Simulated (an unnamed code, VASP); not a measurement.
**TiSe in VASP and in the unnamed code**

INCAR

```
  PREC = Accurate
  ENCUT = 600
  EDIFF = 1E-7
  ISMEAR = 0
  SIGMA = 0.1
  LREAL = False
  LASPH = True
  NELM = 100
  ALGO = Fast
  ISIF = 3
  LWAVE = False
  LCHARG = False
  GGA = PE
  IBRION = 2
  NSW = 100
  EDIFFG = -0.01
```

The input KPOINTS:

```
regular mesh
0
Gamma
  18 18 18
```

The input POSCAR:

```
TiSe
1.0
    3.2055214890      0.0000000000      0.0000000000
    0.0000000000      3.2055214890      0.0000000000
    0.0000000000      0.0000000000      3.2055214890
Ti Se
1 1
Direct
    0.0000000000      0.0000000000      0.0000000000
    0.5000000000      0.5000000000      0.5000000000
```

Input for the unnamed code:

```yaml
crystal:
  lattice:
    - [3.205521489, 0.0, 0.0]
    - [0.0, 3.205521489, 0.0]
    - [0.0, 0.0, 3.205521489]
  atoms:
    - { symbol: Ti, position: [0.0, 0.0, 0.0] }
    - { symbol: Se, position: [0.5, 0.5, 0.5] }
basis:
  ecutwfc: 420
kpoints:
  mp_grid: { grid: [18, 18, 18] }
hamiltonian:
  xc: pbe
scf:
  occupations: { method: gaussian, width: 0.1 }
output:
  forces: true
  stress: true
  eigenvalues: true
relax:
  adjacent_minimum: "off"
  f_tol: 0.01
  max_steps: 80
  cell: { stress_tol: 0.05 }
```

Alike in both runs: task relaxation of cell and atoms; functional PBE; k mesh 18 × 18 × 18; occupations gaussian, width 0.1 eV; no spin polarisation.

|  | VASP | unnamed code |
| --- | --- | --- |
| version | VASP 6.6.1 | unnamed code |
| potentials or method | VASP PAW PBE potentials, release 64 (Ti_sv, Se) | scalar-relativistic, plane waves, PAW |
| plane-wave cutoff (eV) | 600 | 420 |
| valence electrons in the cell | 18 | 28 |

|  | VASP | unnamed code | unnamed code less VASP |
| --- | --- | --- | --- |
| gap on the k mesh at the Fermi level, each at its own relaxed structure (eV) | none | none | - |
| relaxed volume (Å³/atom) | 16.47 | 16.44 | -0.030 |
| relaxed cell length with the largest relative difference (Å) | 3.206 | 3.204 | -0.0019 |

A gap of «none» marks a metal or a gap that the smearing closes. The two sets of potentials don't hold the same shells in valence.

Caveats: the relaxation stopped at its first step, so nothing moved.

How long it took:

|  | VASP | unnamed code |
| --- | --- | --- |
| wall time | not given | 30 s |
| run on | 1 core | 1 thread |
| processor | AMD EPYC 9R14 (Zen 4) | Arm Neoverse V1 |
| launch command | `mpirun -np 1 vasp_std > vasp.out` | `dft run input.yaml --threads 1 --pin off --max-ram 2048MiB --backend cpu --events-out ev --progress --plain --runs-dir out` |

Each run was timed once on a shared host, so it is rough. The unnamed code's time covers its whole relaxation, of 4 steps. The unnamed code was a development build.
